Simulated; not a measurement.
# CaAl2O4: a short molecular-dynamics run

A trajectory of CaAl2O4, a slab with 14 atoms that was not relaxed first: 20 steps of 1.5 fs at constant energy, with velocities drawn for 300 K.

All numbers below are computed with an electronic-structure code (DFT PBE, plane waves, PAW, scalar-relativistic, no spin polarisation).

## Step 1: The system as given

The cell holds 14 atoms (Al4Ca2O8): a = 7.046 Å, b = 3.756 Å, c = 13.296 Å, α = 90.00°, β = 90.00°, γ = 89.97°.

As a file:

```xyz
14
Lattice="7.0461 0.0000 0.0000 0.0021 -3.7560 0.0000 0.0000 0.0000 13.2960" Properties=species:S:1:pos:R:3 pbc="T T T"
O     6.8226   -0.9954    3.6315
O     6.2565   -2.9194    1.9964
O     0.2740   -0.8505    0.6859
O     5.5792   -2.6822    4.7117
Al    5.8289   -0.8669    1.8640
Al    6.9534   -2.8371    3.7349
Ca    2.4108   -1.0298    3.9818
Ca    3.7440   -2.7187    1.4390
O     4.2883   -1.0022    3.2069
O     1.4251   -2.7370    2.4051
O     4.8797   -0.8283    0.2720
O     1.2115   -2.6172    5.1159
Al    5.3478   -0.8967    4.3508
Al    0.9087   -2.7502    0.8040
```

## Step 2: The run

The input, input.yaml:

```yaml
crystal:
  lattice:
    - [7.04606, 0.0, 0.0]
    - [0.002149, -3.756, 0.0]
    - [0.0, 0.0, 13.296012]
  atoms:
    - { symbol: O, position: [0.968209, 0.265016, 0.273128] }
    - { symbol: O, position: [0.887708, 0.77726, 0.15015] }
    - { symbol: O, position: [0.038813, 0.226434, 0.051586] }
    - { symbol: O, position: [0.791596, 0.714102, 0.354368] }
    - { symbol: Al, position: [0.827189, 0.230799, 0.140191] }
    - { symbol: Al, position: [0.986626, 0.755358, 0.280906] }
    - { symbol: Ca, position: [0.342068, 0.274184, 0.299471] }
    - { symbol: Ca, position: [0.531136, 0.72382, 0.108225] }
    - { symbol: O, position: [0.608526, 0.266839, 0.241191] }
    - { symbol: O, position: [0.202029, 0.728698, 0.180892] }
    - { symbol: O, position: [0.692476, 0.22053, 0.020457] }
    - { symbol: O, position: [0.171723, 0.6968, 0.384772] }
    - { symbol: Al, position: [0.758911, 0.238741, 0.327226] }
    - { symbol: Al, position: [0.128744, 0.732213, 0.060468] }
kpoints:
  mp_grid: { grid: [2, 4, 1] }
magnetization:
  spin_polarized: false
scf:
  occupations: { method: cold, width: 0.15 }
hamiltonian:
  pseudopotentials: { kind: paw, source: jth }
  xc: pbe
basis:
  ecutwfc: 420
md:
  timestep: 1.5
  n_steps: 20
  ensemble: nve
  temperature: 300.0
  initial_velocities: maxwell_boltzmann
  seed: 216824
```

On the command line:

```sh
$ dft run input.yaml --threads 2 --pin off --max-ram 2560MiB --backend cpu --events-out ev --progress --plain --runs-dir out
```

The log of the run (excerpt; [...] marks lines left out):

```text
Warning: md: disabling space-group detection — thermal motion breaks the input geometry's symmetry, so no spatial operation reduces the k-mesh or symmetrises the density; time reversal is kept, so that k and −k are solved as one point where they differ and the mesh holds both, and exact [...]
Warning: basis.ecutwfc = 420 eV is below the records' recommended 1380 eV, and the density's cutoff is lower with it unless basis.ecutrho_ratio is high enough to keep the records' density cutoff: compare with a run at a higher cutoff
Warning: <dir> the checks of this O dataset prove no rule for summing its radial tables, as where they were carried onto another mesh than they were made on, and Gregory's rule is taken, under which a leading mesh point left out moves its sums only by what lay on the interval it spanned. [...]
Warning: <dir> the checks of this Al dataset prove no rule for summing its radial tables, as where they were carried onto another mesh than they were made on, and Gregory's rule is taken, under which a leading mesh point left out moves its sums only by what lay on the interval it spanned. [...]
Warning: <dir> the checks of this Ca dataset prove no rule for summing its radial tables, as where they were carried onto another mesh than they were made on, and Gregory's rule is taken, under which a leading mesh point left out moves its sums only by what lay on the interval it spanned. [...]
Warning: RAYON_NUM_THREADS=2 ignored (pool sized by the plan → 2); use --threads N
[...]
Pseudopotentials: kind: paw
Pseudopotential: O, paw, valence charge 6, recommended cutoff 1380 eV (normal), O.paw
Pseudopotential: Al, paw, valence charge 3, recommended cutoff 570 eV (normal), Al.paw
Pseudopotential: Ca, paw, valence charge 10, recommended cutoff 870 eV (normal), Ca.paw
Functional definition: PBE
[...]
Crystal: 14 atoms, lattice volume = 351.879 Å³
Basis set: ecut = 420 eV, 6907 PW (Γ), exchange–correlation on 96×54×180 points (8 copies of the dense FFT grid, shifted against one another)
Bands: 54, of which v1, the nominal top of the filled ones, is band 40 counted from 1 (39 counted from 0)
Symmetry: 1 space group operations
k-points: 6 of 8 (time reversal used)
[...]
SCF iter   1: F=—  HF=-10348.394951 eV  |F-HF|=—  |Δ(HF+E_count)|=         —  Δρ=1.18e-1  dr2=6.17e1  ethr=3.10e-3  ⟨swp⟩=9.8  Hψ=2313  notcnv=0
[...]
md step     0: t =     0.00 fs  T =   300.0 K  F+E_penalty+E_count = -10330.12064777 eV  E_kin = 0.504114 eV  conserved = -10329.61653378 eV  (24 SCF iters)
[...]
SCF iter  16: F=—  HF=-10330.294490 eV  |F-HF|=—  |Δ(HF+E_count)|=   1.25e-4  S|Δr|=    0.00e0  Δρ=6.77e-4  dr2=3.12e-3  ethr=4.29e-6  ⟨swp⟩=1.0  Hψ=268  notcnv=0  defer=49
```

## Step 3: The output, continued

The log, continued (excerpt; [...] marks lines left out):

```text
SCF iter  17: F=—  HF=-10330.173723 eV  |F-HF|=—  |Δ(HF+E_count)|=   3.28e-2  S|Δr|=    2.02e0  Δρ=3.68e-3  dr2=9.77e-2  ethr=3.90e-6  ⟨swp⟩=1.0  Hψ=268  notcnv=0  defer=49  recentre
[...]
md step     1: t =     1.50 fs  T =   418.9 K  F+E_penalty+E_count = -10330.32282232 eV  E_kin = 0.703838 eV  conserved = -10329.61898383 eV  (31 SCF iters)
[...]
md step     6: t =     9.00 fs  T =  2513.1 K  F+E_penalty+E_count = -10333.86921903 eV  E_kin = 4.222995 eV  conserved = -10329.64622409 eV  (15 SCF iters)
[...]
md step    11: t =    16.50 fs  T =  3145.2 K  F+E_penalty+E_count = -10334.92849296 eV  E_kin = 5.285063 eV  conserved = -10329.64343010 eV  (7 SCF iters)
[...]
md step    16: t =    24.00 fs  T =  2136.1 K  F+E_penalty+E_count = -10333.22258988 eV  E_kin = 3.589425 eV  conserved = -10329.63316479 eV  (9 SCF iters)
[...]
Step filling:    the computed levels leave a gap of 0.6719 eV = 7.9 smearing widths at the electron count; against every level under it full and every level over it empty, smearing changes F+E_penalty+E_count by +4.04e-10 meV and its σ→0 estimate by -1.02e-6 meV
[...]
--- Forces (eV/Å), atoms counted from 1 ---
  atom   1  O     -0.26175954    -1.64964741     1.20459903
  atom   2  O      0.21492074    -1.54420144     0.58186845
  atom   3  O     -2.98209066     0.23028714     1.94232823
  atom   4  O      1.51669960     1.78230849     0.31198914
  atom   5  Al    -2.76388045     1.80379144     0.60882191
  atom   6  Al    -1.51971892     0.20244421    -1.40304930
  atom   7  Ca     2.85433751     0.49397756    -0.61877084
  atom   8  Ca    -1.18205985    -0.88005310    -0.27580976
[...]
--- MD trajectory: 20 steps, t = 0.0 → 30.0 fs ---
  final state: T = 1558.0 K   F+E_penalty+E_count = -10332.25059563 eV   E_kin = 2.618085 eV
  conserved energy: peak-to-peak 3.158e-2 eV (2.255e-3 eV/atom) over 30.0 fs
```

It took 2.1 min on 2 threads of Arm Neoverse V1, shared host; peak memory 0.57 GiB.

## Step 4: Frames and traces

One step in 2; energies are changes from step 0; msd is the mean square displacement from the start, the centre of mass held:

| time (fs) | T (K) | potential energy change (meV/atom) | total energy change (meV/atom) | msd O (Å²) | msd Al (Å²) | msd Ca (Å²) |
| --- | --- | --- | --- | --- | --- | --- |
| 0.0 | 300 | 0.0 | 0.00 | 0.000 | 0.000 | 0.000 |
| 3.0 | 716 | -50.5 | -0.60 | 0.001 | 0.001 | 0.000 |
| 6.0 | 1616 | -159.6 | -1.56 | 0.004 | 0.003 | 0.000 |
| 9.0 | 2513 | -267.8 | -2.12 | 0.013 | 0.009 | 0.000 |
| 12.0 | 3081 | -336.0 | -2.26 | 0.031 | 0.022 | 0.001 |
| 15.0 | 3219 | -352.5 | -2.08 | 0.058 | 0.040 | 0.003 |
| 18.0 | 2999 | -325.7 | -1.75 | 0.091 | 0.064 | 0.007 |
| 21.0 | 2581 | -275.2 | -1.41 | 0.126 | 0.093 | 0.013 |
| 24.0 | 2136 | -221.6 | -1.19 | 0.159 | 0.123 | 0.020 |
| 27.0 | 1783 | -179.2 | -1.16 | 0.185 | 0.152 | 0.028 |
| 30.0 | 1558 | -152.1 | -1.14 | 0.202 | 0.177 | 0.036 |

time (fs), T (K) and a bar:
```
      0.0        300 
      1.5        419 #
      3.0        716 ####
      4.5       1137 #########
      6.0       1616 ##############
      7.5       2091 ##################
      9.0       2513 #######################
     10.5       2849 ##########################
     12.0       3081 #############################
     13.5       3202 ##############################
     15.0       3219 ##############################
     16.5       3145 #############################
     18.0       2999 ############################
     19.5       2804 ##########################
     21.0       2581 #######################
     22.5       2352 #####################
     24.0       2136 ###################
     25.5       1945 #################
     27.0       1783 ###############
     28.5       1654 ##############
     30.0       1558 #############
```

## Step 5: Positions and forces

Positions (Å) and forces (eV/Å):

```xyz
14
Lattice="7.046 0.000 0.000 0.002 -3.756 0.000 0.000 0.000 13.296" Properties=species:S:1:pos:R:3:forces:R:3 pbc="T T T" time_fs=4.5 T=1137 dE=-1.4227
O     6.836   -0.992    3.622    1.799    2.050   -2.003
O     6.219   -2.880    2.014   -2.256    1.816   -0.341
O     0.298   -0.845    0.653    2.674   -0.732   -0.901
O     5.546   -2.697    4.707   -2.934   -2.208    1.991
Al    5.806   -0.889    1.833    1.736   -0.729   -2.512
Al    6.966   -2.843    3.736    5.544    0.467    0.236
Ca    2.416   -1.027    3.983   -4.924    0.242    2.055
Ca    3.744   -2.718    1.443    1.329   -0.267   -1.422
O     4.284   -0.969    3.169   -0.990    0.409   -4.140
O     1.456   -2.717    2.428    4.376   -0.163    0.980
O     4.881   -0.850    0.286   -2.565   -0.340    2.641
O     1.233   -2.613    5.092    0.687   -1.013   -1.984
Al    5.364   -0.927    4.383    0.224    0.555    5.031
Al    0.885   -2.738    0.826   -4.701   -0.088    0.369
14
Lattice="7.046 0.000 0.000 0.002 -3.756 0.000 0.000 0.000 13.296" Properties=species:S:1:pos:R:3:forces:R:3 pbc="T T T" time_fs=9.0 T=2513 dE=-3.7486
O     6.870   -0.964    3.588    0.249    1.333   -0.909
O     6.156   -2.818    2.028   -0.605    0.543   -0.697
O     0.354   -0.849    0.608    1.883   -0.342   -0.289
O     5.478   -2.739    4.727   -1.098   -1.551    1.204
Al    5.796   -0.915    1.784    1.764    0.194   -0.956
Al    7.018   -2.846    3.740    3.698    0.692    0.356
Ca    2.398   -1.022    3.994   -3.773    0.443    1.631
Ca    3.751   -2.718    1.440    1.017   -0.364   -1.154
O     4.268   -0.932    3.081    0.982    0.207   -0.955
O     1.538   -2.699    2.461    2.567   -0.391   -0.711
O     4.851   -0.876    0.332   -2.576   -0.191    1.341
O     1.264   -2.622    5.045    0.398   -1.067   -1.293
Al    5.382   -0.953    4.452   -0.880    0.618    1.033
Al    0.828   -2.727    0.851   -3.624   -0.124    1.399
14
Lattice="7.046 0.000 0.000 0.002 -3.756 0.000 0.000 0.000 13.296" Properties=species:S:1:pos:R:3:forces:R:3 pbc="T T T" time_fs=13.5 T=3202 dE=-4.9076
O     6.907   -0.921    3.543   -0.904    0.289    0.141
O     6.085   -2.750    2.034    1.381   -0.802   -0.889
O     0.433   -0.857    0.561    0.791    0.047    0.301
O     5.397   -2.799    4.761    0.363   -0.472    0.696
Al    5.798   -0.941    1.728    1.552    1.141    0.771
Al    7.097   -2.844    3.745    1.702    0.825   -0.201
Ca    2.361   -1.015    4.012   -2.057    0.766    0.923
Ca    3.762   -2.721    1.432    0.505   -0.476   -0.854
O     4.262   -0.892    2.980    1.385   -0.165    1.297
O     1.652   -2.686    2.487    0.292   -0.572   -2.132
O     4.789   -0.904    0.394   -2.454    0.071   -0.501
O     1.299   -2.643    4.982    0.334   -1.038   -0.027
Al    5.394   -0.975    4.528   -0.953    0.597   -1.579
Al    0.745   -2.717    0.886   -1.936   -0.211    2.053
14
Lattice="7.046 0.000 0.000 0.002 -3.756 0.000 0.000 0.000 13.296" Properties=species:S:1:pos:R:3:forces:R:3 pbc="T T T" time_fs=16.5 T=3145 dE=-4.8078
O     6.927   -0.889    3.514   -1.202   -0.388    0.597
O     6.046   -2.708    2.031    2.514   -1.673   -0.933
O     0.491   -0.862    0.530   -0.029    0.240    0.672
O     5.344   -2.843    4.789    0.950    0.259    0.570
Al    5.806   -0.954    1.693    1.142    1.813    1.462
Al    7.157   -2.839    3.748    0.388    0.801   -0.955
Ca    2.331   -1.009    4.027   -0.868    0.985    0.416
Ca    3.771   -2.724    1.424    0.063   -0.565   -0.700
O     4.268   -0.866    2.921    1.247   -0.400    2.303
O     1.732   -2.681    2.490   -1.173   -0.610   -2.564
O     4.732   -0.923    0.433   -2.074    0.290   -1.478
O     1.325   -2.664    4.939    0.583   -0.949    1.136
Al    5.399   -0.987    4.574   -0.937    0.492   -2.525
Al    0.681   -2.711    0.917   -0.602   -0.295    2.000
14
Lattice="7.046 0.000 0.000 0.002 -3.756 0.000 0.000 0.000 13.296" Properties=species:S:1:pos:R:3:forces:R:3 pbc="T T T" time_fs=21.0 T=2581 dE=-3.8525
O     6.944   -0.846    3.476   -1.131   -1.158    0.938
O     6.013   -2.665    2.019    3.383   -2.583   -0.865
O     0.578   -0.867    0.492   -1.229    0.360    1.198
O     5.274   -2.905    4.837    1.373    1.115    0.530
Al    5.824   -0.962    1.650   -0.187    2.656    1.425
Al    7.248   -2.827    3.746   -1.444    0.630   -2.260
Ca    2.283   -0.995    4.052    0.733    1.163   -0.207
Ca    3.785   -2.730    1.409   -0.595   -0.733   -0.554
O     4.288   -0.832    2.855    0.996   -0.701    3.205
O     1.837   -2.680    2.470   -3.004   -0.519   -2.350
O     4.625   -0.947    0.476   -0.718    0.627   -1.947
O     1.371   -2.706    4.888    1.259   -0.729    2.872
Al    5.400   -1.002    4.628   -1.031    0.287   -3.142
Al    0.583   -2.704    0.975    1.597   -0.416    1.157
14
Lattice="7.046 0.000 0.000 0.002 -3.756 0.000 0.000 0.000 13.296" Properties=species:S:1:pos:R:3:forces:R:3 pbc="T T T" time_fs=25.5 T=1945 dE=-2.7796
O     6.948   -0.817    3.449   -0.752   -1.563    1.076
O     6.021   -2.652    1.996    2.742   -2.506   -0.482
O     0.649   -0.868    0.469   -2.250    0.317    1.655
O     5.221   -2.954    4.891    1.504    1.613    0.468
Al    5.840   -0.950    1.616   -1.813    2.713    0.910
Al    7.330   -2.811    3.728   -2.196    0.451   -2.598
Ca    2.238   -0.976    4.075    1.991    1.016   -0.550
Ca    3.795   -2.740    1.391   -1.020   -0.889   -0.437
O     4.321   -0.806    2.829    0.864   -0.954    3.511
O     1.906   -2.685    2.421   -4.303   -0.331   -1.396
O     4.511   -0.964    0.496    1.030    0.920   -1.682
O     1.431   -2.756    4.871    1.209   -0.438    3.313
Al    5.393   -1.015    4.658   -1.162    0.139   -3.246
Al    0.496   -2.700    1.041    4.156   -0.487   -0.543
14
Lattice="7.046 0.000 0.000 0.002 -3.756 0.000 0.000 0.000 13.296" Properties=species:S:1:pos:R:3:forces:R:3 pbc="T T T" time_fs=30.0 T=1558 dE=-2.1299
O     6.943   -0.806    3.435   -0.262   -1.650    1.205
O     6.060   -2.669    1.967    0.215   -1.544    0.582
O     0.694   -0.865    0.466   -2.982    0.230    1.942
O     5.186   -2.984    4.951    1.517    1.782    0.312
Al    5.843   -0.920    1.589   -2.764    1.804    0.609
Al    7.396   -2.791    3.692   -1.520    0.202   -1.403
Ca    2.202   -0.951    4.096    2.854    0.494   -0.619
Ca    3.801   -2.755    1.372   -1.182   -0.880   -0.276
O     4.364   -0.792    2.844    0.718   -1.148    3.357
O     1.924   -2.694    2.356   -4.859   -0.167   -0.198
O     4.409   -0.970    0.496    2.301    1.053   -1.246
O     1.505   -2.811    4.893   -0.094    0.118    1.978
Al    5.378   -1.028    4.666   -1.192    0.144   -3.180
Al    0.440   -2.699    1.103    7.251   -0.439   -3.064
```

## Step 6: Summary of results

| quantity | value |
| --- | --- |
| length | 20 steps of 1.5 fs |
| temperature, first and last step | 300 and 1558 K |
| temperature, second half | mean 2380 K, from 1558 to 3219 K |
| potential energy, second half | -251 meV/atom from the start |
| largest change of the total energy | 2.26 meV/atom |
| mean square displacement, second half | O 0.138, Al 0.108, Ca 0.017 Å² |

**Reading.** The temperature starts at 300 K and averages 2380 K in the second half, where it still falls, from 3219 to 1558 K; the start was no minimum (force components up to 7.6 eV/Å), and the potential energy that it sheds (251 meV/atom) turns into motion. The total energy strays from its start by at most 2.26 meV/atom, 0.9 % of the mean kinetic energy, which is good for a step of 1.5 fs. The farthest move is 0.56 Å against a mean nearest distance of 1.7 Å: a large displacement, and the run is too short to tell whether atoms leave their places. Settings off the usual here: hamiltonian.pseudopotentials. 30 fs on 14 atoms is far too short and small for converged averages. The cutoff lies under what these potentials recommend, so forces and energies are not converged in the basis.
